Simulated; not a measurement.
## PdS2: start and end of a relaxation

Recipe of this trial structure of PdS2: species swapped into a sheet modelled on a layer of SnS2, with Pd on the Sn sites. Its size is a rough estimate.

Only a and b repeat, and vacuum parts the sheet from its images along c. Symmetry isn't written into the files.

start.cif

```cif
data_structure
_symmetry_space_group_name_H-M 'P 1'
_symmetry_Int_Tables_number 1
_cell_length_a 3.5983
_cell_length_b 3.5983
_cell_length_c 17.0000
_cell_angle_alpha 90.000
_cell_angle_beta 90.000
_cell_angle_gamma 120.000
_cell_volume 190.62
loop_
_atom_site_label
_atom_site_type_symbol
_atom_site_fract_x
_atom_site_fract_y
_atom_site_fract_z
_atom_site_occupancy
Pd1 Pd 0.00000 0.00000 0.50000 1
S1 S 0.33333 0.66667 0.41471 1
S2 S 0.66667 0.33333 0.58529 1
```

Method: DFT PBE, scalar-relativistic, plane waves, PAW. Cutoff 420 eV, Gaussian smearing, Γ-centred meshes. In-plane cell and atoms relax first on a coarse mesh and then on a converged one. The steps can't lower the symmetry of their start. No spin polarisation.

end.cif

```cif
data_structure
_symmetry_space_group_name_H-M 'P 1'
_symmetry_Int_Tables_number 1
_cell_length_a 3.5525
_cell_length_b 3.5525
_cell_length_c 29.5995
_cell_angle_alpha 90.000
_cell_angle_beta 90.000
_cell_angle_gamma 120.000
_cell_volume 323.51
loop_
_atom_site_label
_atom_site_type_symbol
_atom_site_fract_x
_atom_site_fract_y
_atom_site_fract_z
_atom_site_occupancy
Pd1 Pd 0.00000 0.00000 0.28717 1
S1 S 0.33333 0.66667 0.24525 1
S2 S 0.66667 0.33333 0.32909 1
```

The symmetry stays p-3m1 (No. 72). The area per atom shrinks by 2.5 %, from 3.7 to 3.6 Å². The shortest distance goes from 2.53 Å (Pd–S) to 2.40 Å (Pd–S). The energy falls by about 0.17 eV/atom (the start's value is from the coarse mesh). The program sets the height of the box itself, so the height of the cell differs between start and end.

```
Layer group                                : p-3m1 (No. 72)
In-plane cell                              : a = 3.553 Å, b = 3.553 Å, γ = 120.0°
Area per atom                              : 3.64 Å²
Thickness between the outermost nuclei     : 2.48 Å
Formation energy                           : −0.180 eV/atom
Gap on the 12×12×1 mesh of the 3-atom cell : 1.25 eV
```

The zero of energy is the elements' standard structures at the same level; no fitted shifts are applied. Whether it is stable depends on the other phases of the system, which aren't compared here.

The last run used Gaussian smearing of 0.02 eV. Kohn–Sham gaps at this level usually fall short of measured ones. The reference form of S is held partly by dispersion forces, which this level lacks. A later test with randomly moved atoms came back to the same energy, though modes that don't fit the test's cell weren't probed. In all, the 3 runs took 58 s on 1 thread of Intel(R) Xeon(R) Platinum 8488C (Sapphire Rapids), on a shared host.
